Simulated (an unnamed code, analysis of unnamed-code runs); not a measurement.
**Migration in Cs2Li3Br5 (C2/m): Br_i hop between interstitial places, charge 0**

Wanted: path and barrier of a jump of Br in Cs2Li3Br5 (C2/m) at charge 0. The case: Br_i hop between interstitial places, in a cell of 60 host atoms with 1 Br put in.

Calculated with the unnamed code; plane-wave PAW DFT, PBEsol; nudged elastic band between two relaxed defect structures.

## (1) Starting point

The cell holds 61 atoms: 12 Cs, 18 Li and 31 Br. Cell: a = 15.495 Å, b = 12.965 Å, c = 9.925 Å, α = 90.0°, β = 114.9°, γ = 90.0°. It derives from Cs2Li3Br5 (space group C2/m). Nearest the centre at fractional (0.750, 0.750, 1.000): Br61 at 1.47 Å, Br52 at 2.41 Å, Br54 at 2.42 Å, Cs42 at 2.69 Å, Cs44 at 2.69 Å, Br34 at 3.89 Å, Br12 at 3.90 Å, Li49 at 4.02 Å.

The cell's shortest repeat is 9.9 Å.

## (2) Relaxation of the start point, charge 0

A barrier is counted from a minimum, so both ends are relaxed first. Small random displacements break the symmetry of the ideal sites, so that the defect can distort if it gains by it. The cell holds an odd number of electrons, so the run is spin-polarised with the moment held at 1 μB.

File q0_M1.start/input.yaml:

```yaml
crystal:
  lattice:
    - [15.49485404, 0.0, -0.00017743]
    - [0.0, 12.96467669, 0.0]
    - [-4.17734994, 0.0, 9.00330296]
  atoms:
    - { symbol: Cs, position: [0.18607102, 0.0, 0.72663764] }
    - { symbol: Cs, position: [0.68607102, 0.16666667, 0.72663764] }
    - { symbol: Cs, position: [0.31392898, 0.16666667, 0.27336236] }
    - { symbol: Cs, position: [0.81392898, 0.0, 0.27336236] }
    - { symbol: Li, position: [0.45099858, 0.0, 0.70868533] }
    - { symbol: Li, position: [0.95099858, 0.16666667, 0.70868533] }
    - { symbol: Li, position: [0.04900142, 0.16666667, 0.29131467] }
    - { symbol: Li, position: [0.54900142, 0.0, 0.29131467] }
    - { symbol: Li, position: [0.0, 0.0, 0.0] }
    - { symbol: Li, position: [0.5, 0.16666667, 0.0] }
    - { symbol: Br, position: [0.09880944, 0.16666667, 0.93955316] }
    - { symbol: Br, position: [0.59880944, 0.0, 0.93955316] }
    - { symbol: Br, position: [0.40119056, 0.0, 0.06044684] }
    - { symbol: Br, position: [0.90119056, 0.16666667, 0.06044684] }
    - { symbol: Br, position: [0.13324195, 0.0, 0.29728395] }
    - { symbol: Br, position: [0.63324195, 0.16666667, 0.29728395] }
    - { symbol: Br, position: [0.0, 0.16666667, 0.5] }
    - { symbol: Br, position: [0.5, 0.0, 0.5] }
    - { symbol: Br, position: [0.36675805, 0.16666667, 0.70271605] }
    - { symbol: Br, position: [0.86675805, 0.0, 0.70271605] }
    - { symbol: Cs, position: [0.18607102, 0.33333333, 0.72663764] }
    - { symbol: Cs, position: [0.68607102, 0.5, 0.72663764] }
    - { symbol: Cs, position: [0.31392898, 0.5, 0.27336236] }
    - { symbol: Cs, position: [0.81392898, 0.33333333, 0.27336236] }
    - { symbol: Li, position: [0.45099858, 0.33333333, 0.70868533] }
    - { symbol: Li, position: [0.95099858, 0.5, 0.70868533] }
    - { symbol: Li, position: [0.04900142, 0.5, 0.29131467] }
    - { symbol: Li, position: [0.54900142, 0.33333333, 0.29131467] }
    - { symbol: Li, position: [0.0, 0.33333333, 0.0] }
    - { symbol: Li, position: [0.5, 0.5, 0.0] }
    - { symbol: Br, position: [0.09880944, 0.5, 0.93955316] }
    - { symbol: Br, position: [0.59880944, 0.33333333, 0.93955316] }
    - { symbol: Br, position: [0.40119056, 0.33333333, 0.06044684] }
    - { symbol: Br, position: [0.90119056, 0.5, 0.06044684] }
    - { symbol: Br, position: [0.13324195, 0.33333333, 0.29728395] }
    - { symbol: Br, position: [0.63324195, 0.5, 0.29728395] }
    - { symbol: Br, position: [0.0, 0.5, 0.5] }
    - { symbol: Br, position: [0.5, 0.33333333, 0.5] }
    - { symbol: Br, position: [0.36675805, 0.5, 0.70271605] }
    - { symbol: Br, position: [0.86675805, 0.33333333, 0.70271605] }
    - { symbol: Cs, position: [0.18607102, 0.66666667, 0.72663764] }
    - { symbol: Cs, position: [0.68607102, 0.83333333, 0.72663764] }
    - { symbol: Cs, position: [0.31392898, 0.83333333, 0.27336236] }
    - { symbol: Cs, position: [0.81392898, 0.66666667, 0.27336236] }
    - { symbol: Li, position: [0.45099858, 0.66666667, 0.70868533] }
    - { symbol: Li, position: [0.95099858, 0.83333333, 0.70868533] }
    - { symbol: Li, position: [0.04900142, 0.83333333, 0.29131467] }
    - { symbol: Li, position: [0.54900142, 0.66666667, 0.29131467] }
    - { symbol: Li, position: [0.0, 0.66666667, 0.0] }
    - { symbol: Li, position: [0.5, 0.83333333, 0.0] }
    - { symbol: Br, position: [0.09880944, 0.83333333, 0.93955316] }
    - { symbol: Br, position: [0.59880944, 0.66666667, 0.93955316] }
    - { symbol: Br, position: [0.40119056, 0.66666667, 0.06044684] }
    - { symbol: Br, position: [0.90119056, 0.83333333, 0.06044684] }
    - { symbol: Br, position: [0.13324195, 0.66666667, 0.29728395] }
    - { symbol: Br, position: [0.63324195, 0.83333333, 0.29728395] }
    - { symbol: Br, position: [0.0, 0.83333333, 0.5] }
    - { symbol: Br, position: [0.5, 0.66666667, 0.5] }
    - { symbol: Br, position: [0.36675805, 0.83333333, 0.70271605] }
    - { symbol: Br, position: [0.86675805, 0.66666667, 0.70271605] }
    - { symbol: Br, position: [0.776302, 0.666667, 0.923677] }
basis:
  ecutwfc: 420
  xc_grid: 2
hamiltonian:
  xc: pbesol
kpoints:
  mp_grid: { grid: [1, 1, 1], shift: [0.25, 0.25, 0.25] }
magnetization:
  spin_polarized: true
  initial_magnetization: 1
  spin_locking: { lock_magnetization: hard }
scf:
  occupations: { method: fixed }
  max_iter: 120
output:
  forces: true
relax:
  f_tol: 0.02
  max_steps: 70
  random_displacement: { amplitude: 0.03, seed: 7502 }
```

The run is started by

```sh
> dft run input.yaml --threads 32 --pin off --max-ram 84787MiB --backend cuda --events-out ev --progress --plain --runs-dir out --max-vram 78GiB
```

Numbers of over 12 decimals in the logs are rounded to 6 here.

Output:

```text
[... repeated set-up lines and file paths are left out, and long positions are rounded to six places ...]
The last accepted step is kept in <dir> (removed where the run ends without a failure and the disk answers)
Engine: dft, aarch64-unknown-linux-gnu
Pseudopotentials: kind: paw
Pseudopotential: Cs, paw, valence charge 9, recommended cutoff 420 eV (normal), Cs.paw
Pseudopotential: Li, paw, valence charge 3, recommended cutoff 420 eV (normal), Li.paw
Pseudopotential: Br, paw, valence charge 7, recommended cutoff 420 eV (normal), Br.paw
Functional definition: PBEsol
  exchange = pbesol_x
  correlation = pbesol_c
[...]
Crystal: 61 atoms, lattice volume = 1808.626 Å³
Basis set: ecut = 420 eV, 35357 PW (Γ), exchange–correlation on 216×180×144 points (8 copies of the dense FFT grid, shifted against one another)
Bands: 251, of which v1, the nominal top of the filled ones, is band 190 counted from 1 (189 counted from 0)
Symmetry: 1 space group operations
k-points: 1
Non-local potential: Cs, projectors of the file, l = 0: 3, l = 1: 2, l = 2: 2, l = 3: 2
Non-local potential: Li, projectors of the file, l = 0: 3, l = 1: 2, l = 2: 1
Non-local potential: Br, projectors of the file, l = 0: 2, l = 1: 2, l = 2: 2
PAW form: soft (Blöchl's): semilocal exchange-correlation on the pseudo side does not see the compensation charge
PAW frozen core: Cs, regenerated for the run's functional, and the local potential with it (the file was generated under x = pbe(κ = 0.804, μ = 0.219515), c = pbe(β = 0.066725))
PAW frozen core: Br, regenerated for the run's functional, and the local potential with it (the file was generated under x = pbe(κ = 0.804, μ = 0.219515), c = pbe(β = 0.066725))
PAW one-centre angular grid: Cs, 194 points (default); XC on 64 Gauss nodes
PAW one-centre angular grid: Li, 110 points (default); XC on 64 Gauss nodes
PAW one-centre angular grid: Br, 110 points (default); XC on 64 Gauss nodes
Initial density: superposition of atomic densities (chi_scale 0.1, normalization cell, long waves kept (reshape's long-wave potential 0.19 eV rms))
Starting moments: Σ|m| = 1 μB on 61 of 61 sites
Initial wavefunctions: pseudopotential atomic-orbital guess
[...]
Functional: x = pbesol(κ = 0.804, μ = 0.123457), c = pbesol(β = 0.046)
SCF iter   1: F=—  HF=-155622.991505 eV  |F-HF|=—  |Δ(HF+E_count)|=         —  Δρ=1.39e-2 (↑1.23e-2 ↓1.39e-2)  dr2=3.24e1  dr2_m=1.12e-1  M=1.000 μB ∫|m|=1.030 μB  β_m=0.30  ethr=3.10e-3  ⟨swp⟩=9.0  Hψ=1642  notcnv=0  defer=118
preconditioner: auto → Resta (q_TF=auto, 2.103 Å⁻¹)  ε∞=3.0  [insulator: Δε(μ)=0.862 eV  Ē_g=10.751 eV  n_scr=286 (ndim 8)  ℏωp=15.2 eV  f_vac=0.000  ε∞_Penn≈3.0]
spin=Collinear: Resta preconditioning applied to the charge; magnetization (m = ρ↑ − ρ↓) channel mixes plain (no charge-response kernel on spin).
SCF iter   2: F=—  HF=-155615.524644 eV  |F-HF|=—  |Δ(HF+E_count)|=    7.47e0  Δρ=9.16e-3 (↑7.98e-3 ↓9.16e-3)  dr2=1.42e1  dr2_m=6.10e-2  M=1.000 μB ∫|m|=1.035 μB  β_m=0.58  ethr=3.10e-3  ⟨swp⟩=3.0  Hψ=722  notcnv=0  defer=118
[...]
SCF iter   9: F=-155610.000889 eV  HF=-155610.000889 eV  |F-HF|=3.21e-8  |Δ(HF+E_count)|=   8.29e-6  Δρ=2.55e-6 (↑1.82e-6 ↓2.55e-6)  dr2=5.89e-7  dr2_m=8.54e-9  M=1.000 μB ∫|m|=1.074 μB  ethr=1.78e-9  ⟨swp⟩=4.0  Hψ=1213  notcnv=0
SCF 1 converged in 9 iterations: F = -155610.000889 eV  dr2 = 5.89e-7
  greatest PAW one-centre occupation: 1.000 electrons in one spin orbital (limit 2), on the Li atom at site 47 (counted from 0), in its partial waves of l = 0
relax step   1: F+E_penalty+E_count = -155610.00088921 eV  Δ(F+E_penalty+E_count) = +0.000e0 eV  max|allowed force component| = 2.016e0 eV/Å  Δτ_max = 0.0000 Å  (9 SCF iters, dr2 threshold 1.00e-5 eV, accepted)
[... the SCF cycles and remarks between the steps are left out from here to the last step ...]
relax step   2: F+E_penalty+E_count = -155611.20239132 eV  Δ(F+E_penalty+E_count) = -1.202e0 eV  max|allowed force component| = 6.057e-1 eV/Å  Δτ_max = 0.1948 Å  (5 SCF iters, dr2 threshold 1.00e-4 eV, accepted)
relax step   3: F+E_penalty+E_count = -155611.69018940 eV  Δ(F+E_penalty+E_count) = -4.878e-1 eV  max|allowed force component| = 3.280e-1 eV/Å  Δτ_max = 0.1910 Å  (6 SCF iters, dr2 threshold 2.29e-5 eV, accepted)
relax step   4: F+E_penalty+E_count = -155611.86873117 eV  Δ(F+E_penalty+E_count) = -1.785e-1 eV  max|allowed force component| = 1.961e-1 eV/Å  Δτ_max = 0.2000 Å  (6 SCF iters, dr2 threshold 9.71e-6 eV, accepted)
relax step   5: F+E_penalty+E_count = -155611.94441059 eV  Δ(F+E_penalty+E_count) = -7.568e-2 eV  max|allowed force component| = 1.519e-1 eV/Å  Δτ_max = 0.1948 Å  (6 SCF iters, dr2 threshold 1.13e-5 eV, accepted)
relax step   6: F+E_penalty+E_count = -155611.97491102 eV  Δ(F+E_penalty+E_count) = -3.050e-2 eV  max|allowed force component| = 2.388e-1 eV/Å  Δτ_max = 0.2000 Å  (6 SCF iters, dr2 threshold 8.24e-6 eV, accepted)
relax step   7: F+E_penalty+E_count = -155611.95196132 eV  Δ(F+E_penalty+E_count) = +2.295e-2 eV  max|allowed force component| = 2.074e-1 eV/Å  Δτ_max = 0.1419 Å  (6 SCF iters, dr2 threshold 3.42e-5 eV, rejected (line search))
relax step   8: F+E_penalty+E_count = -155611.98744940 eV  Δ(F+E_penalty+E_count) = -1.254e-2 eV  max|allowed force component| = 3.314e-2 eV/Å  Δτ_max = 0.0676 Å  (8 SCF iters, accepted)
relax step   9: F+E_penalty+E_count = -155611.98851462 eV  Δ(F+E_penalty+E_count) = -1.065e-3 eV  max|allowed force component| = 3.604e-2 eV/Å  Δτ_max = 0.0287 Å  (7 SCF iters, accepted)
relax step  10: F+E_penalty+E_count = -155611.98618509 eV  Δ(F+E_penalty+E_count) = +2.330e-3 eV  max|allowed force component| = 3.665e-2 eV/Å  Δτ_max = 0.1500 Å  (8 SCF iters, rejected (line search))
[...]
relax step  11: F+E_penalty+E_count = -155611.98980097 eV  Δ(F+E_penalty+E_count) = -1.286e-3 eV  max|allowed force component| = 5.769e-3 eV/Å  Δτ_max = 0.0537 Å  (7 SCF iters, accepted)
[...]
- { symbol: Li, position: [0.449675, 0.001529, 0.700548] }
    - { symbol: Li, position: [0.956170, 0.167031, 0.707171] }
    - { symbol: Li, position: [0.050840, 0.166854, 0.291669] }
    - { symbol: Li, position: [0.548613, 0.005488, 0.288952] }
    - { symbol: Li, position: [0.008513, 0.000233, 0.004570] }
    - { symbol: Li, position: [0.500125, 0.166419, -0.006473] }
    - { symbol: Br, position: [0.101923, 0.166836, 0.940744] }
    - { symbol: Br, position: [0.597176, -0.001193, 0.932300] }
    - { symbol: Br, position: [0.400444, 0.004666, 0.058211] }
    - { symbol: Br, position: [0.904584, 0.166907, 0.059101] }
    - { symbol: Br, position: [0.139399, 0.003063, 0.306944] }
    - { symbol: Br, position: [0.636846, 0.166615, 0.290780] }
    - { symbol: Br, position: [-0.001901, 0.166745, 0.493758] }
    - { symbol: Br, position: [0.500302, 0.008201, 0.496278] }
    - { symbol: Br, position: [0.367317, 0.166686, 0.701059] }
    - { symbol: Br, position: [0.872930, 0.002375, 0.697529] }
    - { symbol: Cs, position: [0.186341, 0.329403, 0.723678] }
    - { symbol: Cs, position: [0.691483, 0.487705, 0.701711] }
    - { symbol: Cs, position: [0.315921, 0.496969, 0.284732] }
    - { symbol: Cs, position: [0.814980, 0.336380, 0.264833] }
    - { symbol: Li, position: [0.449707, 0.331778, 0.700677] }
    - { symbol: Li, position: [0.961112, 0.496963, 0.720385] }
    - { symbol: Li, position: [0.054429, 0.497489, 0.296195] }
    - { symbol: Li, position: [0.548779, 0.327769, 0.289375] }
    - { symbol: Li, position: [0.008290, 0.333666, 0.004970] }
    - { symbol: Li, position: [0.493012, 0.475584, -0.005505] }
    - { symbol: Br, position: [0.110422, 0.493782, 0.944346] }
    - { symbol: Br, position: [0.597249, 0.334433, 0.932602] }
    - { symbol: Br, position: [0.400570, 0.328788, 0.058484] }
    - { symbol: Br, position: [0.913913, 0.489232, 0.059381] }
    - { symbol: Br, position: [0.139435, 0.330612, 0.307020] }
    - { symbol: Br, position: [0.628092, 0.496698, 0.296506] }
    - { symbol: Br, position: [0.003626, 0.495927, 0.503170] }
    - { symbol: Br, position: [0.500547, 0.325629, 0.496683] }
    - { symbol: Br, position: [0.360835, 0.495422, 0.692657] }
    - { symbol: Br, position: [0.872553, 0.331469, 0.697475] }
    - { symbol: Cs, position: [0.184337, 0.666717, 0.726491] }
    - { symbol: Cs, position: [0.691343, 0.846593, 0.699607] }
    - { symbol: Cs, position: [0.315786, 0.836680, 0.284816] }
    - { symbol: Cs, position: [0.819496, 0.666414, 0.327321] }
    - { symbol: Li, position: [0.439371, 0.666657, 0.694966] }
    - { symbol: Li, position: [0.961176, 0.836625, 0.720376] }
    - { symbol: Li, position: [0.054460, 0.836105, 0.296116] }
    - { symbol: Li, position: [0.540103, 0.666667, 0.279650] }
    - { symbol: Li, position: [0.000671, 0.666821, 0.011570] }
    - { symbol: Li, position: [0.492581, 0.857237, -0.005860] }
    - { symbol: Br, position: [0.110592, 0.839723, 0.944173] }
    - { symbol: Br, position: [0.548742, 0.666271, 0.963873] }
    - { symbol: Br, position: [0.380200, 0.667140, 0.070216] }
    - { symbol: Br, position: [0.914257, 0.844525, 0.058894] }
    - { symbol: Br, position: [0.135167, 0.666785, 0.300781] }
    - { symbol: Br, position: [0.628023, 0.836581, 0.295759] }
    - { symbol: Br, position: [0.003462, 0.837360, 0.502890] }
    - { symbol: Br, position: [0.505879, 0.666846, 0.509218] }
    - { symbol: Br, position: [0.360851, 0.837853, 0.692670] }
    - { symbol: Br, position: [0.879816, 0.666788, 0.717441] }
    - { symbol: Br, position: [0.728878, 0.668330, 0.959485] }
```

Run time: 8.7 s. Hardware: 1 × NVIDIA GB200 with 32 threads of Arm Neoverse V2, shared host; peak memory 1.4 GiB.

The steps of the relaxation:

| step | energy less that of the first step (eV) | largest force component (eV/Å) |
| --- | --- | --- |
| 1 | 0.0000 | 2.0160 |
| 2 | -1.2015 | 0.6057 |
| 3 | -1.6893 | 0.3280 |
| 4 | -1.8678 | 0.1961 |
| 5 | -1.9435 | 0.1519 |
| 6 | -1.9740 | 0.2388 |
| 7 | -1.9511 | 0.2074 |
| 8 | -1.9866 | 0.0331 |
| 9 | -1.9876 | 0.0360 |
| 10 | -1.9853 | 0.0367 |
| 11 | -1.9889 | 0.0058 |

Relaxation steps 7, 10 were tried and not accepted.

The atoms that moved most (Å, from the sites as typed, ahead of the random displacement, the mean shift of all atoms taken out):

| atom | dx | dy | dz | length |
| --- | --- | --- | --- | --- |
| Br61 | -0.883 | 0.020 | 0.316 | 0.938 |
| Br52 | -0.876 | -0.007 | 0.212 | 0.902 |
| Cs44 | -0.138 | -0.005 | 0.479 | 0.499 |
| Br53 | -0.365 | 0.005 | 0.081 | 0.374 |
| Cs42 | 0.196 | 0.170 | -0.250 | 0.360 |
| Cs22 | 0.189 | -0.161 | -0.231 | 0.339 |
| Li30 | -0.084 | -0.318 | -0.056 | 0.334 |
| Li50 | -0.089 | 0.308 | -0.059 | 0.327 |

Neighbours of Br61 at the end:

| atom | distance (Å) |
| --- | --- |
| Br52 | 2.810 |
| Cs44 | 3.314 |
| Cs42 | 3.327 |
| Cs22 | 3.334 |
| Br54 | 3.472 |
| Br34 | 3.493 |
| Br60 | 3.996 |
| Li49 | 4.021 |

Read from the output:

| Quantity | Value |
| --- | --- |
| free energy | -155611.9898 eV |
| total moment | 1 μB |
| integral of the absolute spin density | 1.066 μB |
| spin contamination | 0.001257 |
| r.m.s. move of the farther half of the atoms | 0.08652 Å |
| largest move from the ideal geometry of this structure, a common shift of the far atoms taken out | 0.9472 Å |

The relaxation gained 1.989 eV and ended with a largest force component of 0.0058 eV/Å.

[end of part 1 of 3]

[Logs are printed without paths, hosts, clocks, repeated set-up lines and the standing remarks that a program may print on its own settings, such as how far it seeks lower states.]

[Hosts, paths, dates, database ids (printed as entryN), source tags and the programs' standing remarks are cut or masked in the printed files.]
